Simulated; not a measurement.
Single points with r2SCAN, PAW, spin-restricted, at the geometries given.

Task: Which of them gave these results: no gap, pressure 2.8 GPa, largest force 0.00 eV/Å, largest positive Bader charge +0.36 e?
A.
Br3OF (500 eV, 7×7×3 mesh on the cell that ran, as a rule the primitive one, fermi-dirac 0.1 eV)
```
O F Br
1.0
     0.00000    3.77384    0.00000
     8.24328   -1.88692    0.00000
     3.65325    0.00000   -8.33420
O F Br
2 2 6
Direct
  0.73100 0.46200 0.57900
  0.26900 0.53800 0.42100
  0.19600 0.39200 0.68490
  0.80400 0.60800 0.31510
  0.33000 0.66000 0.75050
  0.67000 0.34000 0.24950
  0.61690 0.23380 0.93410
  0.38310 0.76620 0.06590
  0.04790 0.09580 0.64970
  0.95210 0.90420 0.35030
```
B.
MgPt (500 eV, 6×6×6 mesh on the cell that ran, as a rule the primitive one, fermi-dirac 0.1 eV)
```
CELL_PARAMETERS angstrom
3.15635 0.04738 -0.01899
0.04738 3.18947 -0.11204
-0.01899 -0.11204 3.22945
ATOMIC_POSITIONS crystal
Pt 0.51358 0.53065 0.49095
Mg 0.99790 0.99812 0.01093
```
C.
RbTi (500 eV, 9×9×9 mesh on the cell that ran, as a rule the primitive one, fermi-dirac 0.1 eV)
Space group Pm-3m (No. 221). a = 3.946 Å, b = 3.946 Å, c = 3.946 Å, α = 90.00°, β = 90.00°, γ = 90.00°
| atom | site | symmetry | x | y | z |
| --- | --- | --- | --- | --- | --- |
| Ti | 1b | m-3m | 0.5000 | 0.5000 | 0.5000 |
| Rb | 1a | m-3m | 0.0000 | 0.0000 | 0.0000 |

Result: C. The others gave Br3OF: no gap, -4.8 GPa; MgPt: no gap, -5.2 GPa.

Origins: Br3OF, a known structure type with other elements, at an estimated volume; MgPt, a known structure type with other elements, at an estimated volume; RbTi, a known structure type with other elements, at an estimated volume. Caveats for one or more cells: many states at the Fermi level without spin polarisation, so a magnetic state may lie lower; the k mesh is coarse if the cell is a metal.

Time and hardware: 3 timed runs behind this (inputs of 2 to 10 atoms) needed 16 to 63 s of wall time each, on one thread (processor not recorded). The program was a development build.
